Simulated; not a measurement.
**What a trial cell of Ta₃Bi₂I₃ relaxes into**

Computed with an electronic-structure code, DFT PBE, scalar-relativistic, plane waves, PAW. Cutoff 420 eV, Gaussian smearing, Γ-centred meshes. Cell and atoms relax first on a coarse mesh, the cell is then made exact in the group found at 0.06 to 0.08 Å, and last on a converged mesh; the steps can't lower the symmetry of their start. No spin polarisation.

A trial structure of Ta₃Bi₂I₃ was built thus: random cell by space group and Wyckoff sites (P-3m1, No. 164). Lengths were set from tabulated atomic sizes, so they are only a guess.

```
Ta Bi I
1.0
     5.21567    0.00000    0.00000
    -2.60784    4.51691    0.00000
     0.00000    0.00000   11.15122
Ta Bi I
3 2 3
Direct
  0.00000 0.00000 0.00000
  0.00000 0.00000 0.79449
  0.00000 0.00000 0.20551
  0.33333 0.66667 0.28878
  0.66667 0.33333 0.71122
  0.33333 0.66667 0.06833
  0.66667 0.33333 0.93167
  0.00000 0.00000 0.50000
```

The zero of energy is the elements' standard structures at the same level; no fitted shifts are applied.

Q: What does it relax into?

A: The symmetry stays P-3m1 (No. 164). The volume per atom shrinks by 8.3 %, from 32.8 to 30.1 Å³. The shortest distance goes from 2.29 Å (Ta–Ta) to 2.65 Å (Ta–Ta). The ratio c/a of the conventional cell changes by a factor of 1.10. The end is written in a standard setting, so origin, axes and order of atoms can differ from the start's. Conventional cell: a = 4.908 Å, c = 11.544 Å. Ta on a site of symmetry -3m is surrounded by 2 Ta at 2.65 Å and 6 I at 3.01 Å; Ta on a site of symmetry 3m is surrounded by 1 Ta at 2.65 Å, 3 Bi at 2.89 Å and 4 I at 3.12–3.27 Å; Bi has 3 Ta at 2.89 Å, 3 I at 3.58 Å, 3 I at 3.83 Å and 1 I at 4.21 Å; I on a site of symmetry 3m is surrounded by 3 Ta at 3.01 Å, 3 Ta at 3.27 Å, 3 I at 3.48 Å and 3 Bi at 3.58 Å; I on a site of symmetry -3m has 2 Ta at 3.12 Å and 6 Bi at 3.83 Å.

```cif
data_structure
_symmetry_space_group_name_H-M 'P 1'
_symmetry_Int_Tables_number 1
_cell_length_a 4.9082
_cell_length_b 4.9082
_cell_length_c 11.5440
_cell_angle_alpha 90.000
_cell_angle_beta 90.000
_cell_angle_gamma 120.000
_cell_volume 240.85
loop_
_atom_site_label
_atom_site_type_symbol
_atom_site_fract_x
_atom_site_fract_y
_atom_site_fract_z
_atom_site_occupancy
Ta1 Ta 0.00000 0.00000 0.00000 1
Ta2 Ta 0.00000 0.00000 0.77060 1
Ta3 Ta 0.00000 0.00000 0.22940 1
Bi1 Bi 0.33333 0.66667 0.27736 1
Bi2 Bi 0.66667 0.33333 0.72264 1
I1 I 0.33333 0.66667 0.91253 1
I2 I 0.66667 0.33333 0.08747 1
I3 I 0.00000 0.00000 0.50000 1
```

Q: Give its energy and gap.

A: The formation energy is +0.60 eV/atom and the gap on the 6×6×4 mesh of the 8-atom cell is 0 eV (a metal).

It can't be a ground state, since the elements alone are lower.

The last run used Gaussian smearing of 0.10 eV. These runs have no spin–orbit coupling, which can matter for Bi, I and Ta. The reference form of I is held partly by dispersion forces, which this level lacks. A structure relaxed within its symmetry needn't be a true minimum. Another cell of the same search, in P4mm, lies 29 meV/atom lower, so this cell isn't the stable form at this level.

Run times: 3 of the runs behind this (PBE cell relaxation; inputs of 8 atoms) took 88 s to 8.1 min of wall time each, on one thread of Intel Xeon Platinum 8259CL (Skylake/Cascade Lake). Launch command: `dft run input.yaml --threads 1 --pin off --max-ram 2560MiB --backend cpu --events-out ev --progress --plain --runs-dir out`. The hosts were shared, and the program was a development build.
